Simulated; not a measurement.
Method: DFT PBE, scalar-relativistic, plane waves, PAW. All cells share a 420 eV cutoff and Γ-centred k meshes spaced at most about 0.3 Å⁻¹ (about 0.25 or finer for metals, 2π included). No spin polarisation.

Temperature and zero-point effects are left out.

Two relaxed structures of SnGeP₆:

A.

```
Sn Ge P
1.0
     6.09749   -3.56177    0.00000
     6.09749    3.56177    0.00000
    -0.92136    0.00000    4.10250
Sn Ge P
1 1 6
Direct
  0.32232 0.32232 0.71466
  0.68148 0.68148 0.21355
  0.82390 0.31690 0.87534
  0.68668 0.16995 0.12918
  0.17097 0.17097 0.07640
  0.31690 0.82390 0.87534
  0.16995 0.68668 0.12918
  0.82778 0.82778 0.89233
```

B.

```
Sn Ge P
1.0
     3.64474    2.10429    3.48637
    -3.64474    2.10429    3.48637
     0.00000   -4.20858    3.48637
Sn Ge P
1 1 6
Cartesian
  0.0000 0.0000 7.8847
  0.0000 0.0000 2.4773
  0.0000 -2.0006 4.6550
  -1.6706 -0.9645 5.7214
  -1.7325 1.0003 4.6550
  1.7325 1.0003 4.6550
  0.0000 1.9291 5.7214
  1.6706 -0.9645 5.7214
```

Task: Which would you expect to be lower, and how large is the difference?

Result: B is lower, by 94 meV/atom. A has space group Cm (No. 8), 22.3 Å³/atom and no gap on its mesh; B has space group R3m (No. 160), 20.1 Å³/atom and no gap. Counting P atoms around Ge and Sn (those within 1.25 times the shortest such distance or 1.15 times the sum of covalent radii; a plus sign parts nearer from farther groups), A has Sn 4, Ge 3+1 and B has Sn 3+3, Ge 3+3. A and B both hold P–P units of three or more atoms. The denser one is the lower, and pressure would at first widen the difference. In A, around Sn lie 3 P at 2.64–2.67 Å and 1 P at 2.90 Å; around Ge lie 3 P at 2.46–2.50 Å and 1 P at 3.02 Å; around P on a site of symmetry 1 lie 2 P at 2.20–2.23 Å and 1 Ge at 2.50 Å; 3 more sites not described. In B, around Sn lie 3 P at 2.64 Å and 3 P at 2.90 Å; Ge is surrounded by 3 P at 2.57 Å and 3 P at 2.96 Å; around P on its first site lie 2 P at 2.24 Å, 1 Ge at 2.57 Å and 1 Ge at 2.96 Å; 1 more site not described. Both come from invented guesses.

Cells relaxed within their symmetry can be saddle points.
